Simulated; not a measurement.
Input

```yaml
crystal:
  lattice:
    - [2.2178908173, -3.7419137528, 0.0]
    - [2.2178908173, 3.7419137528, 0.0]
    - [0.0, 0.0, 4.4249628129]
  atoms:
    - { symbol: Ga, position: [0.8443628362, 0.1556371638, 0.0859373133] }
    - { symbol: Ga, position: [0.6556371638, 0.3443628362, 0.5859373133] }
    - { symbol: Ga, position: [0.1556371638, 0.8443628362, 0.9140626867] }
    - { symbol: Ga, position: [0.3443628362, 0.6556371638, 0.4140626867] }
hamiltonian:
  xc: lda
  pseudopotentials:
    kind: paw
    paw:
      Ga: "pseudopotentials/Ga.paw"
basis:
  ecutwfc: 350
  fft_grid_basis: typed
kpoints:
  mp_grid: { grid: [8, 8, 7], shift: [0, 0, 0] }
magnetization:
  spin_polarized: false
scf:
  occupations: { method: fermi_dirac, width: 0.1 }
  lower_state_search: "off"
output:
  stress: true
```

Output

```
Warning: basis.ecutwfc = 350 eV is below the records' recommended 420 eV, and the density's cutoff is lower with it unless basis.ecutrho_ratio is high enough to keep the records' density cutoff: compare with a run at a higher cutoff
Warning: the record states the generating functional pbe (its physics header spells it `PBE`), which answers neither for hamiltonian.xc's functional nor for the lda family's — results may be inconsistent (PPs are generated against a specific XC)
Engine: dft, aarch64-unknown-linux-gnu
Pseudopotentials: kind: paw
Pseudopotential: Ga, paw, valence charge 13, recommended cutoff 420 eV (normal) 
Functional definition: SPW92
  exchange = slater_x
  correlation = pw_c
Crystal: 4 atoms, lattice volume = 73.447 Å³
Basis set: ecut = 350 eV, 1101 PW (Γ)
Bands: 30, of which v1, the nominal top of the filled ones, is band 26 counted from 1 (25 counted from 0)
Symmetry: 8 space group operations
Space group: Cmce (ITA 64), of the structure as read, at distance tolerance 4.2e-5 Å
k-points: 84 of 448
Non-local potential: Ga, projectors of the file, l = 0: 2, l = 1: 2, l = 2: 3, l = 3: 1
PAW form: soft (Blöchl's): semilocal exchange-correlation on the pseudo side does not see the compensation charge
PAW frozen core: Ga, regenerated for the run's functional, and the local potential with it (the file was generated under x = pbe(κ = 0.804, μ = 0.2195149727645171), c = pbe(β = 0.06672455060314922))
PAW one-centre angular grid: Ga, 590 points (default); XC on 64 Gauss nodes
Initial density: superposition of atomic densities (neutral atoms: chi_scale 0, normalization atom), corrected by the library's trained network
Initial wavefunctions: pseudopotential atomic-orbital guess
Functional: x = slater, c = lda
SCF iter   1: F=—  HF=-14827.913726 eV  |F-HF|=—  |Δ(HF+E_count)|=         —  Δρ=5.20e-3  dr2=7.37e-3  ethr=1.77e-3  ⟨swp⟩=5.7  Hψ=8911  notcnv=0
SCF iter   2: F=—  HF=-14827.906873 eV  |F-HF|=—  |Δ(HF+E_count)|=   6.85e-3  Δρ=2.63e-3  dr2=2.71e-3  ethr=1.42e-5  ⟨swp⟩=2.0  Hψ=5181  notcnv=0
SCF iter   3: F=—  HF=-14827.906258 eV  |F-HF|=—  |Δ(HF+E_count)|=   6.15e-4  Δρ=9.79e-4  dr2=5.19e-4  ethr=5.21e-6  ⟨swp⟩=1.0  Hψ=2524  notcnv=0
SCF iter   4: F=—  HF=-14827.906104 eV  |F-HF|=—  |Δ(HF+E_count)|=   1.54e-4  Δρ=1.98e-4  dr2=2.84e-5  ethr=9.97e-7  ⟨swp⟩=2.1  Hψ=3214  notcnv=0
SCF iter   5: F=—  HF=-14827.906094 eV  |F-HF|=—  |Δ(HF+E_count)|=   9.98e-6  Δρ=8.40e-5  dr2=2.82e-6  ethr=5.45e-8  ⟨swp⟩=2.0  Hψ=4713  notcnv=0
SCF iter   6: F=—  HF=-14827.906094 eV  |F-HF|=—  |Δ(HF+E_count)|=   4.22e-8  Δρ=4.27e-5  dr2=8.08e-7  ethr=5.41e-9  ⟨swp⟩=2.0  Hψ=4659  notcnv=0
SCF iter   7: F=—  HF=-14827.906094 eV  |F-HF|=—  |Δ(HF+E_count)|=   5.07e-7  Δρ=2.29e-5  dr2=2.16e-7  ethr=1.55e-9  ⟨swp⟩=2.0  Hψ=4212  notcnv=0
SCF iter   8: F=-14827.906094 eV  HF=-14827.906094 eV  |F-HF|=3.07e-8  |Δ(HF+E_count)|=   9.35e-8  Δρ=7.21e-6  dr2=2.15e-8  ethr=1.92e-10  ⟨swp⟩=4.0  Hψ=9363  notcnv=0
SCF 1 converged in 8 iterations: F = -14827.906094 eV  dr2 = 2.15e-8
SCF converged after 8 iterations
Free energy (F): -14827.906094 eV
Harris-Foulkes:  -14827.906094 eV  (|F-HF|=3.07e-8)
Internal energy: -14827.876000 eV  (E = F + TS)
E sigma→0 (E₀):  -14827.891047 eV
Entropy (-TS):   -0.030094 eV (-7.523 meV/atom)
Fermi energy:    9.552685 eV
--- Per-component energies (eV) ---
  E_band       = -162.267588
  E_kinetic    = 465.882385
  E_local      = -7432.197630  (includes V_loc(G=0)·N_el)
  E_nonlocal   = 1699.651279
  E_hartree    = 3491.486648
  E_xc         = -278.379296
  E_vxc        = -238.004395  (∫ρ·V_xc dr)
  E_paw        = -7642.158361  (= ΣΔE_a)
  E_vpaw       = -1640.561829  (= ΣTr[D̂ρ^β])
  E_aug_tail   = 0.005558  (compensation charges beyond the density's cutoff)
  E_ewald      = -5139.080502
  E_core_change = 6.913920  (= ΣΔE_core)
  E_smearing   = -0.030094  (= −TS)
  E_closure    = -0.000000  (closes the sum)
  Σ components = -14827.906094   (vs F -14827.906094, Δ=0.00e0)
--- Stress (GPa, compression-positive) ---
        0.027077       0.000000      -0.000000
        0.000000       0.066127       0.000000
       -0.000000       0.000000       0.057144
  P = ⅓ Tr σ = 0.0501 GPa (0.501 kbar)
```

Launched by

```sh
dft run input.yaml --threads 2 --pin off --max-ram 5120MiB --backend cpu --events-out ev --progress --plain --runs-dir out
```

On 2 threads of Arm Neoverse V2 (shared host) this took about 3.8 s of wall time and 7.5 s of CPU time, with 0.37 GiB at the peak.
